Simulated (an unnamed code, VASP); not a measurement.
# Cross-check of Co (zigzag Co chain, bond 2.3 A) between VASP and the unnamed code

Wanted: the spread between two codes on one cell, functional and k mesh.

Method: plane waves, with VASP 6.6.1 beside it; single point at LDA and single point at LDA, DFT+U, in the unnamed code.

## Step 1: The starting structure

The cell holds 2 atoms: 2 Co. Cell: a = 12.000 Å, b = 12.000 Å, c = 2.760 Å, α = 90.0°, β = 90.0°, γ = 90.0°. Model lattice. Vacuum lies along a and b. The structure's axis is c.

## Step 2: unnamed code: single point, LDA

The unnamed code runs on its default PAW (the set named soft_2) files.

With cell and atoms fixed, the geometry can't cause a difference; cores, projectors, grids and the points listed under the comparison can.

File input.yaml:

```yaml
crystal:
  lattice:
    - [12.0, 0.0, 0.0]
    - [0.0, 12.0, 0.0]
    - [0.0, 0.0, 2.76]
  atoms:
    - { symbol: Co, position: [0.4233333333, 0.5, 0.0], spin: 2.0 }
    - { symbol: Co, position: [0.5766666667, 0.5, 0.5], spin: 2.0 }
hamiltonian:
  xc: lda
  pseudopotentials: { kind: paw }
magnetization:
  spin_polarized: true
kpoints:
  mp_grid: { grid: [1, 1, 15] }
scf:
  occupations: { method: gaussian, width: 0.1 }
  n_extra_bands: 8
output:
  forces: true
  eigenvalues: true
```

The run is started by

```
> dft run input.yaml --threads 2 --pin off --max-ram 4608MiB --backend cpu --events-out ev --progress --plain --runs-dir out
```

Numbers of over 12 decimals in the logs are rounded to 6 here.

Output:

```text
scf.n_extra_bands = 8 over 17 filled bands (N_el = 34.0): the run solves 25 bands
Engine: dft, aarch64-unknown-linux-gnu
Pseudopotentials: kind: paw
Pseudopotential: Co, paw, valence charge 17, recommended cutoff 420 eV (normal), Co.paw
Functional definition: SPW92
  exchange = slater_x
  correlation = pw_c
Crystal: 2 atoms, lattice volume = 397.440 Å³
Basis set: ecut = 420 eV, 7793 PW (Γ)
Bands: 25, of which v1, the nominal top of the filled ones, is band 17 counted from 1 (16 counted from 0)
Symmetry: 8 space group operations
Space group: Pmma (ITA 51), of the structure as read, at distance tolerance 7.4e-5 Å
Magnetic group: BNS 51.289 (UNI 387), of the structure as read, at distance tolerance 7.4e-5 Å
k-points: 8 of 15
Non-local potential: Co, projectors of the file, l = 0: 3, l = 1: 2, l = 2: 3, l = 3: 1
PAW form: soft (Blöchl's): semilocal exchange-correlation on the pseudo side does not see the compensation charge
PAW frozen core: Co, regenerated for the run's functional, and the local potential with it (the file was generated under x = pbe(κ = 0.804, μ = 0.219515), c = pbe(β = 0.066725))
PAW one-centre angular grid: Co, 590 points (default); XC on 64 Gauss nodes
Initial density: superposition of atomic densities (neutral atoms: chi_scale 0, normalization atom)
Starting moments: Σ|m| = 4 μB on 2 of 2 sites
Initial wavefunctions: pseudopotential atomic-orbital guess
Functional: x = slater, c = lda
SCF iter   1: F=—  HF=-10117.735881 eV  |F-HF|=—  |Δ(HF+E_count)|=         —  Δρ=1.89e-2 (↑1.89e-2 ↓1.15e-2)  dr2=4.47e0  dr2_m=4.92e-1  M=4.324 μB ∫|m|=4.438 μB  β_m=0.30  ethr=3.10e-3  ⟨swp⟩=7.2  Hψ=2293  notcnv=0
Mixer restart at iter 1: flushing history
preconditioner: auto → LDOS  [metal: Δε(μ)=0.065 eV  Ē_g=5.648 eV  σ=0.100 eV  W_gap=0.36  n_scr=36 (ndim 8)  ℏωp=7.9 eV  f_vac=0.803  D(μ)=10.48/eV (n_scr^D=56)]
spin=Collinear: LDOS preconditioning applied to the charge; magnetization (m = ρ↑ − ρ↓) channel mixes plain (no charge-response kernel on spin).
SCF iter   2: F=—  HF=-10118.036379 eV  |F-HF|=—  |Δ(HF+E_count)|=   3.00e-1  Δρ=1.15e-2 (↑1.15e-2 ↓8.09e-3)  dr2=1.24e0  dr2_m=2.59e-1  M=4.390 μB ∫|m|=4.538 μB  β_m=0.48  ethr=3.10e-3  ⟨swp⟩=3.0  Hψ=822  notcnv=0  defer=29
SCF iter   3: F=—  HF=-10118.845558 eV  |F-HF|=—  |Δ(HF+E_count)|=   8.09e-1  Δρ=3.12e-3 (↑2.79e-3 ↓3.12e-3)  dr2=7.05e-2  dr2_m=1.84e-2  M=4.408 μB ∫|m|=4.588 μB  β_m=0.64  ethr=3.10e-3  ⟨swp⟩=3.0  Hψ=721  notcnv=0  defer=29
SCF iter   4: F=—  HF=-10119.003795 eV  |F-HF|=—  |Δ(HF+E_count)|=   1.58e-1  Δρ=1.44e-3 (↑1.10e-3 ↓1.44e-3)  dr2=8.14e-3  dr2_m=2.86e-3  M=4.401 μB ∫|m|=4.590 μB  β_m=0.82  ethr=2.07e-4  ⟨swp⟩=2.4  Hψ=767  notcnv=0  defer=29
SCF iter   5: F=—  HF=-10119.015571 eV  |F-HF|=—  |Δ(HF+E_count)|=   1.18e-2  Δρ=7.53e-4 (↑7.53e-4 ↓4.70e-4)  dr2=2.99e-3  dr2_m=3.15e-4  M=4.402 μB ∫|m|=4.595 μB  β_m=0.85  ethr=2.39e-5  ⟨swp⟩=2.1  Hψ=596  notcnv=0  defer=29
SCF iter   6: F=—  HF=-10119.016077 eV  |F-HF|=—  |Δ(HF+E_count)|=   5.06e-4  Δρ=5.02e-4 (↑5.02e-4 ↓4.71e-4)  dr2=1.80e-3  dr2_m=5.25e-5  M=4.402 μB ∫|m|=4.592 μB  β_m=0.67  ethr=8.81e-6  ⟨swp⟩=2.6  Hψ=692  notcnv=0  defer=29
SCF iter   7: F=—  HF=-10119.015609 eV  |F-HF|=—  |Δ(HF+E_count)|=   4.68e-4  Δρ=1.04e-4 (↑1.04e-4 ↓7.90e-5)  dr2=1.12e-5  dr2_m=2.46e-5  M=4.402 μB ∫|m|=4.594 μB  β_m=0.83  ethr=5.31e-6  ⟨swp⟩=2.1  Hψ=599  notcnv=0  defer=29
SCF iter   8: F=—  HF=-10119.015688 eV  |F-HF|=—  |Δ(HF+E_count)|=   7.89e-5  Δρ=2.90e-5 (↑2.90e-5 ↓2.20e-5)  dr2=1.74e-6  dr2_m=1.60e-6  M=4.402 μB ∫|m|=4.593 μB  β_m=0.90  ethr=3.31e-8  ⟨swp⟩=2.2  Hψ=698  notcnv=0  defer=29
SCF iter   9: F=—  HF=-10119.015698 eV  |F-HF|=—  |Δ(HF+E_count)|=   9.92e-6  Δρ=5.65e-6 (↑5.54e-6 ↓5.65e-6)  dr2=1.01e-7  dr2_m=5.02e-8  M=4.402 μB ∫|m|=4.593 μB  β_m=0.95  ethr=5.12e-9  ⟨swp⟩=2.1  Hψ=556  notcnv=0  defer=29
SCF iter  10: F=—  HF=-10119.015699 eV  |F-HF|=—  |Δ(HF+E_count)|=   5.78e-7  Δρ=1.29e-6 (↑8.10e-7 ↓1.29e-6)  dr2=2.64e-9  dr2_m=2.65e-9  M=4.402 μB ∫|m|=4.593 μB  β_m=0.97  ethr=2.98e-10  ⟨swp⟩=2.3  Hψ=618  notcnv=0  defer=29
iter 11 did not close the SCF: its close was put off for the exchange–correlation potential of the local minority spin (scf_convergence_deferred on its scf_iter line)
SCF iter  11: F=-10119.015699 eV  HF=-10119.015699 eV  |F-HF|=3.89e-10  |Δ(HF+E_count)|=   5.77e-9  Δρ=8.95e-7 (↑2.06e-7 ↓8.95e-7)  dr2=1.23e-9  dr2_m=6.81e-10  M=4.402 μB ∫|m|=4.593 μB  β_m=0.91  ethr=7.77e-12  ⟨swp⟩=10.6  Hψ=1905  notcnv=0
iter 12 met the thresholds in force, and the SCF goes on: an eigenvalue changes by 1.24 meV, over its tolerance of 1.00 meV (output.eigenvalues, Limitations)
SCF iter  12: F=-10119.015698 eV  HF=-10119.015698 eV  |F-HF|=1.22e-10  |Δ(HF+E_count)|=   6.06e-7  Δρ=1.64e-7 (↑7.97e-8 ↓1.64e-7)  dr2=2.21e-10  dr2_m=1.55e-11  M=4.402 μB ∫|m|=4.593 μB  β_m=0.85  ethr=3.61e-12  ⟨swp⟩=4.2  Hψ=1345  notcnv=0
SCF iter  13: F=-10119.015698 eV  HF=-10119.015698 eV  |F-HF|=7.28e-12  |Δ(HF+E_count)|=  3.64e-12  Δρ=1.14e-7 (↑1.75e-8 ↓1.14e-7)  dr2=2.54e-11  dr2_m=1.08e-11  M=4.402 μB ∫|m|=4.593 μB  ethr=1.00e-12  ⟨swp⟩=1.1  Hψ=932  notcnv=0
SCF 1 converged in 13 iterations: F = -10119.015698 eV  dr2 = 2.54e-11
  greatest PAW one-centre occupation: 1.004 electrons in one spin orbital (limit 2), on the Co atom at site 1 (counted from 0), in its partial waves of l = 1
SCF converged after 13 iterations
an eigenvalue changed by more than its tolerance at an iteration that met the thresholds in force, so the SCF went on 1 time: the last check found none over its tolerance
Magnetization: 4.4021 μB (19.2011 up, 14.7989 down)
Absolute magnetization: 4.5938 μB (∫|ρ↑−ρ↓|, with the PAW one-centre terms)
Spin contamination: 0.0498 ħ² per cell (⟨S²⟩ above its minimum at these occupations)
Per-site moments (μB) at R_I (Å): [(2.017369, 0.948750000264), (2.017369, 0.948750000264)]
Free energy (F): -10119.015698 eV
Harris-Foulkes:  -10119.015698 eV  (|F-HF|=7.28e-12)
Internal energy: -10118.959165 eV  (E = F + TS)
E sigma→0 (E₀):  -10118.987432 eV
Entropy (-TS):   -0.056533 eV (-28.266 meV/atom)
Fermi energy:    -3.047507 eV
--- Per-component energies (eV) ---
  E_band       = -1208.613884
  E_kinetic    = 898.157915
  E_local      = -19599.557809  (includes V_loc(G=0)·N_el)
  E_nonlocal   = 935.449992
  E_hartree    = 8975.121866
  E_xc         = -304.809933
  E_vxc        = -395.599493  (∫ρ·V_xc dr)
  E_paw        = -2915.833710  (= ΣΔE_a)
  E_vpaw       = -997.308922  (= ΣTr[D̂ρ^β])
  E_aug_tail   = 0.000060  (compensation charges beyond the density's cutoff)
  E_ewald      = 1891.675953
  E_core_change = 0.836501  (= ΣΔE_core)
  E_smearing   = -0.056533  (= −TS)
  E_closure    = -0.000000  (closes the sum)
  Σ components = -10119.015698   (vs F -10119.015698, Δ=0.00e0)
--- Forces (eV/Å), atoms counted from 1 ---
  atom   1  Co     1.90589906     0.00000000     0.00000000
  atom   2  Co    -1.90589906     0.00000000     0.00000000
  max |Σ_I F_I| component: 2.22e-16 eV/Å
--- Band table (eV; the first three rows and the last of 16) ---
  k-point 0 ↑: bands = [... 13 lower, -5.0609, -5.0247, -4.9505, -4.8885, -4.6077, -3.9558, -3.7086, -1.8840, ... 4 higher]
  k-point 1 ↑: bands = [... 13 lower, -5.1969, -4.9464, -4.9185, -4.8737, -4.6589, -4.0287, -3.6096, -1.7522, ... 4 higher]
  k-point 2 ↑: bands = [... 13 lower, -5.3696, -4.9420, -4.8426, -4.8311, -4.7806, -4.1933, -3.3248, -1.3828, ... 4 higher]
  k-point 7 ↓: bands = [... 13 lower, -3.0818, -3.0216, -2.8842, -2.8690, -2.7813, -1.3248, -0.2612, 1.7188, ... 4 higher]
```

Elapsed: 12 s, on 2 threads of Arm Neoverse V2, shared host; peak memory 0.57 GiB.

## Step 3: VASP: single point, LDA

The same cell, functional (in two slightly different forms), mesh and smearing now go to VASP, with its own data sets and cutoff.

Lines of VASP's logs that name or quote its potential files are left out.

File INCAR:

```
SYSTEM = Co
PREC = Normal
ENCUT = 350
EDIFF = 1E-06
NELM = 150
ISMEAR = 0
SIGMA = 0.1
LREAL = .FALSE.
ALGO = Normal
GGA = CA
NBANDS = 18
ISPIN = 2
MAGMOM = 2 2
LASPH = .TRUE.
LMAXMIX = 4
LORBIT = 11
LWAVE = .FALSE.
LCHARG = .FALSE.
NCORE = 2
AMIX = 0.2
BMIX = 1E-04
AMIX_MAG = 0.8
BMIX_MAG = 1E-04
NEDOS = 1200
```

File POSCAR:

```
Co
1.0
   12.0000000000      0.0000000000      0.0000000000
    0.0000000000     12.0000000000      0.0000000000
    0.0000000000      0.0000000000      2.7600000000
Co
2
Direct
    0.4233333333      0.5000000000      0.0000000000
    0.5766666667      0.5000000000      0.5000000000
```

File KPOINTS:

```
Automatic mesh
0
Gamma
1 1 15
0 0 0
```

PAW data sets: Co (LDA family, release 64).

The run is started by

```
> mpirun -np 2 vasp_std
```

Output:

```text
[banner, memory and clock lines left out]
running    2 mpi-ranks, on    1 nodes
 distrk:  each k-point on    2 cores,    1 groups
 distr:  one band on    2 cores,    1 groups

 POSCAR found type information on POSCAR Co
 POSCAR found :  1 types and       2 ions
 LDA part: xc-table for (Slater(with rela. corr.)+CA(PZ))
 , standard interpolation
 POSCAR, INCAR and KPOINTS ok, starting setup
 FFT: planning ... GRIDC
 FFT: planning ... GRID_SOFT
 FFT: planning ... GRID
 WAVECAR not read
 entering main loop
       N       E                     dE             d eps       ncg     rms          rms(c)
DAV:   1     0.777859471243E+02    0.77786E+02   -0.40635E+03   576   0.480E+02
DAV:   2    -0.626690327172E+01   -0.84053E+02   -0.77369E+02   624   0.165E+02
DAV:   3    -0.108213743847E+02   -0.45545E+01   -0.42353E+01   710   0.431E+01
DAV:   4    -0.109262732813E+02   -0.10490E+00   -0.10251E+00   688   0.815E+00
DAV:   5    -0.109284766451E+02   -0.22034E-02   -0.22031E-02   760   0.730E-01    0.100E+01
DAV:   6    -0.100532328220E+02    0.87524E+00   -0.43372E+00   644   0.248E+01    0.491E+00
DAV:   7    -0.983131061731E+01    0.22192E+00   -0.35974E-01   704   0.432E+00    0.338E+00
DAV:   8    -0.976297554757E+01    0.68335E-01   -0.31588E-01   638   0.503E+00    0.207E+00
DAV:   9    -0.977057398404E+01   -0.75984E-02   -0.38284E-02   714   0.149E+00    0.175E+00
DAV:  10    -0.976098387993E+01    0.95901E-02   -0.92318E-03   656   0.147E+00    0.107E+00
DAV:  11    -0.975642336699E+01    0.45605E-02   -0.24244E-02   734   0.848E-01    0.717E-01
DAV:  12    -0.975905320138E+01   -0.26298E-02   -0.44931E-03   642   0.768E-01    0.337E-01
DAV:  13    -0.975981850669E+01   -0.76531E-03   -0.19663E-03   638   0.542E-01    0.130E-01
DAV:  14    -0.976009390791E+01   -0.27540E-03   -0.23964E-04   644   0.211E-01    0.785E-02
DAV:  15    -0.976001100415E+01    0.82904E-04   -0.75064E-05   744   0.136E-01    0.390E-02
DAV:  16    -0.976002549363E+01   -0.14489E-04   -0.53139E-05   628   0.802E-02    0.254E-02
DAV:  17    -0.976005965388E+01   -0.34160E-04   -0.43463E-06   580   0.325E-02    0.111E-02
DAV:  18    -0.976006670297E+01   -0.70491E-05   -0.23597E-06   576   0.141E-02    0.442E-03
DAV:  19    -0.976006773181E+01   -0.10288E-05   -0.27839E-07   438   0.535E-03    0.329E-03
DAV:  20    -0.976006781818E+01   -0.86367E-07   -0.14865E-07   460   0.451E-03
   1 F= -.97600678E+01 E0= -.97312549E+01  d E =-.576259E-01  mag=     4.3983
```

OUTCAR, selected parts (step 3):

```text
ion  position               nearest neighbor table
   1  0.423  0.500  0.000-   2 2.30   2 2.30
   2  0.577  0.500  0.500-   1 2.30   1 2.30

  LATTYP: Found a simple tetragonal cell.
 ALAT       =    12.0000000000
 C/A-ratio  =     0.2300000000

 Subroutine GETGRP returns: Found  8 space group operations
 (whereof  4 operations were pure point group operations)

The static configuration has the point symmetry C_2v.
 The point group associated with its full space group is D_2h.

 Found      8 irreducible k-points:

   k-points           NKPTS =      8   k-points in BZ     NKDIM =      8   number of bands    NBANDS=     18

   dimension x,y,z NGX =    56 NGY =   56 NGZ =   14
   dimension x,y,z NGXF=   112 NGYF=  112 NGZF=   28

   ENCUT  =  350.0 eV  25.72 Ry    5.07 a.u.  18.31 18.31  4.21*2*pi/ulx,y,z

   NELECT =      18.0000    total number of electrons

 k-points in reciprocal lattice and weights: Automatic mesh
   0.00000000  0.00000000  0.00000000       0.067
   0.00000000  0.00000000  0.06666667       0.133
   0.00000000  0.00000000  0.13333333       0.133
   0.00000000  0.00000000  0.20000000       0.133
   0.00000000  0.00000000  0.26666667       0.133
   0.00000000  0.00000000  0.33333333       0.133
   0.00000000  0.00000000  0.40000000       0.133
   0.00000000  0.00000000  0.46666667       0.133

 average (electrostatic) potential at core
       1 -91.7309       2 -91.7309

 E-fermi :  -3.5445

 spin component 1
 k-point     1 :       0.0000    0.0000    0.0000
  band No.  band energies     occupation
    ...
      8      -5.3563      1.00000
      9      -5.3038      1.00000
     10      -5.0159      1.00000
     11      -4.3726      1.00000
     12      -4.1047      1.00000
     13      -2.3179      0.00000
     14      -1.2489      0.00000
     15       0.4526      0.00000
     16       0.7090      0.00000
     17       1.3719      0.00000
    ...

 k-point     2 :       0.0000    0.0000    0.0667
  band No.  band energies     occupation
    ...
      8      -5.3233      1.00000
      9      -5.2893      1.00000
     10      -5.0670      1.00000
     11      -4.4448      1.00000
     12      -4.0058      1.00000
     13      -2.1861      0.00000
     14      -1.1096      0.00000
     15       0.5393      0.00000
     16       0.7989      0.00000
     17       1.4650      0.00000
    ...

 k-point     3 :       0.0000    0.0000    0.1333
  band No.  band energies     occupation
    ...
      8      -5.2586      1.00000
      9      -5.2358      1.00000
     10      -5.1883      1.00000
     11      -4.6075      1.00000
     12      -3.7213      0.99378
     13      -1.8170      0.00000
     14      -0.7296      0.00000
     15       0.7985      0.00000
     16       1.0673      0.00000
     17       1.7421      0.00000
    ...

 k-point     4 :       0.0000    0.0000    0.2000
  band No.  band energies     occupation
    ...
      7      -5.3619      1.00000
      8      -5.3172      1.00000
      9      -5.2296      1.00000
     10      -5.1842      1.00000
     11      -4.7552      1.00000
     12      -3.2738      0.00006
     13      -1.2573      0.00000
     14      -0.1746      0.00000
     15       1.2270      0.00000
     16       1.5116      0.00000
    ...

 k-point     5 :       0.0000    0.0000    0.2667
  band No.  band energies     occupation
    ...
      7      -5.4044      1.00000
      8      -5.3091      1.00000
      9      -5.2113      1.00000
     10      -5.1674      1.00000
     11      -4.8284      1.00000
     12      -2.6779      0.00000
     13      -0.5391      0.00000
     14       0.5093      0.00000
     15       1.8183      0.00000
     16       2.1287      0.00000
    ...

 k-point     6 :       0.0000    0.0000    0.3333
  band No.  band energies     occupation
    ...
      7      -5.4300      1.00000
      8      -5.2085      1.00000
      9      -5.1819      1.00000
     10      -4.9104      1.00000
     11      -4.7286      1.00000
     12      -1.9438      0.00000
     13       0.3217      0.00000
     14       1.2738      0.00000
     15       2.3741      0.00000
     16       2.5551      0.00000
    ...

  Total       -3.5551982     -0.0702063     -6.4574568      0.0000000      0.0000000      0.0000000
  in kB      -14.3318690     -0.2830188    -26.0315795      0.0000000      0.0000000      0.0000000
  external PRESSURE =     -13.5488224 kB  Pullay stress =       0.0000000 kB

  energy-cutoff  :      350.00
  volume of cell :      397.44
      direct lattice vectors                 reciprocal lattice vectors
    12.000000000  0.000000000  0.000000000     0.083333333  0.000000000  0.000000000
     0.000000000 12.000000000  0.000000000     0.000000000  0.083333333  0.000000000
     0.000000000  0.000000000  2.760000000     0.000000000  0.000000000  0.362318841

 POSITION                                       TOTAL-FORCE (eV/Angst)
 -----------------------------------------------------------------------------------
      5.08000      6.00000      0.00000         1.900388      0.000000      0.000000
      6.92000      6.00000      1.38000        -1.900388      0.000000      0.000000
 -----------------------------------------------------------------------------------
    total drift:                                0.000000      0.000000      0.000000

  FREE ENERGIE OF THE ION-ELECTRON SYSTEM (eV)
  ---------------------------------------------------
  free  energy   TOTEN  =        -9.7600678182 eV

  energy  without entropy=       -9.7024419028  energy(sigma->0) =       -9.73125486

 total charge
# of ion       s       p       d       tot
------------------------------------------
    1        0.470   0.185   7.214   7.870
    2        0.470   0.185   7.214   7.870
--------------------------------------------------
tot          0.940   0.371  14.429  15.739

 magnetization (x)
# of ion       s       p       d       tot
------------------------------------------
    1        0.034   0.011   2.005   2.050
    2        0.034   0.011   2.005   2.050
--------------------------------------------------
tot          0.067   0.023   4.010   4.100

[... 6 further parts left out ...]
```

The magnetic state follows from one typed start and may not be the lowest.

(Part 1 of 2 ends here.)

[Lines on the potential files, build, host, timing and source positions are cut from VASP's logs without a mark.]

[Logs are printed without paths, hosts, clocks, repeated set-up lines and the standing remarks that a program may print on its own settings, such as how far it seeks lower states.]

[Hosts, paths, dates, database ids (printed as entryN), source tags and the programs' standing remarks are cut or masked in the printed files.]
